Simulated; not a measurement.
**Two states of CrCdF$_{6}$**

```
CELL_PARAMETERS angstrom
2.51166 4.34334 0.00301
-2.50628 4.34024 -0.00111
0.00197 -2.89352 4.56468
ATOMIC_POSITIONS crystal
Cd 0.44726 0.53847 0.49227
Cr 0.01515 0.01082 0.00931
F 0.22014 0.64326 0.80905
F 0.94065 0.18810 0.75403
F 0.60759 0.94011 0.77752
F 0.80374 0.35146 0.20692
F 0.06403 0.77593 0.24402
F 0.42277 0.05343 0.22438
```

Single point with r2SCAN. Cutoff 500 eV, PAW datasets, 4×4×4 (shifted by 0, 0, 0.5 steps) k mesh, fermi-dirac filling (width 0.1 eV).

State A: no moments (no spin polarisation). State B: Cr2 up (collinear spin).

Question: Compare the two self-consistent states.

Answer: State B is lower by 198.1 meV an atom at zero smearing; in free energy at this smearing B lies -179.5 meV an atom from A.

```tsv
state	free energy (meV/atom)	largest moment in a small sphere (μB)	net moment (μB/cell)	gap on mesh (eV)	pressure (GPa)	largest force (eV/Å)
A	179.5	0.00	0.00	0.05 (under the smearing)	7.8	3.59
B	0.0	1.48	2.00	0.79	8.5	4.10
```

Origin: a strained cell with displaced atoms, so it need not be a known compound. Caveats: an odd or shifted mesh can miss the band edges, so this level's true gap may be smaller; atoms or cell far from equilibrium; the Fermi level lies in a narrow band between gaps, which spin or distortion may split; the k mesh is coarse if the cell is a metal.

Timing: of two timed runs behind this (inputs of 8 atoms), the shorter took 1.8 min of wall time and the longer 3.3 min, on one thread (processor not recorded). The program was a development build.
